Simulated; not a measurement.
Gap and volume across the zincblende alloy of GaSb and InAs

Calculated with an electronic-structure code (density functional theory, PAW, plane waves); no spin–orbit coupling unless a column names it. Quasirandom supercells of 64 atoms; x is the share of InAs. The table shows one arrangement for each x. Volume and atoms (shape held) relaxed with PBEsol at the single k point (¼, ¼, ¼) without its symmetry partners; gaps are single points at Γ of the supercell, onto which other points of the small cell's zone fold.

A dash: not run, or no gap in that cell.

Both sublattices are mixed, each on its own; grown samples of such alloys keep short-range order that these cells lack, and the gap scatters with the arrangement.

| x | volume per atom (Å³) | r²SCAN gap (eV) | HSE06 gap (eV) |
| --- | --- | --- | --- |
| 0.062 | 28.48 | 0.36 | 0.77 |
| 0.188 | 28.41 | – | 0.66 |
| 0.500 | 28.26 | – | 0.39 |
| 0.625 | 28.24 | 0.09 | 0.45 |
| 0.812 | 28.20 | – | 0.35 |
| 0.938 | 28.19 | 0.08 | 0.43 |

Task: Estimate the HSE06 gap and the volume of a cell at x = 0.375.

Result: A line between the neighbours at x = 0.188 and 0.500 gives 0.50 eV. A straight line through the volumes, 28.47 − 0.34·x, gives 28.34 Å³. The run gave 0.54 eV and 28.34 Å³ per atom.

r²SCAN lies 0.37 eV under HSE06 on average here.

The volume falls in every row, but only slightly, because the two size changes nearly cancel: In is larger than Ga, while As is smaller than Sb. The HSE06 gap drops strongly from the GaSb-rich side to the middle, then shows no steady course, with rises at x = 0.625 and 0.938. Towards InAs both band edges move down, the s-like conduction edge further than the anion-p valence edge, so the gap narrows. In mixed cells, Sb-rich surroundings probably keep the valence edge high while In- and As-rich ones hold the conduction edge low, which would explain mid-range gaps as small as those near InAs.

The run at x = 0.375 supports the interpolated volume. Its gap lies close to the estimate too, but the small difference doesn't establish a curvature between the neighbours. Spin–orbit coupling would raise the valence edge more where Sb dominates, so the true fall in gap across the series is probably shallower than the one computed here.

Time and hardware: 24 of the runs behind this (inputs of 64 atoms) took 4.9 to 99 s of wall time each (median 8.6 s), on one NVIDIA GB200 or GB300 GPU, with 8 threads of Arm Neoverse V2. For example: r2SCAN single point (5 runs), 4.9 to 13 s each; HSE06 single point (9 runs), 44 to 99 s each. Launch command of the longest: `dft run in.yaml --threads 8 --pin off --max-ram 118750MiB --runs-dir r --events-out ev --progress --plain --backend cuda --devices 0,`. The times give a sense of scale, and aren't a controlled comparison. The hosts were shared, so the times are rough. The program was a development build.
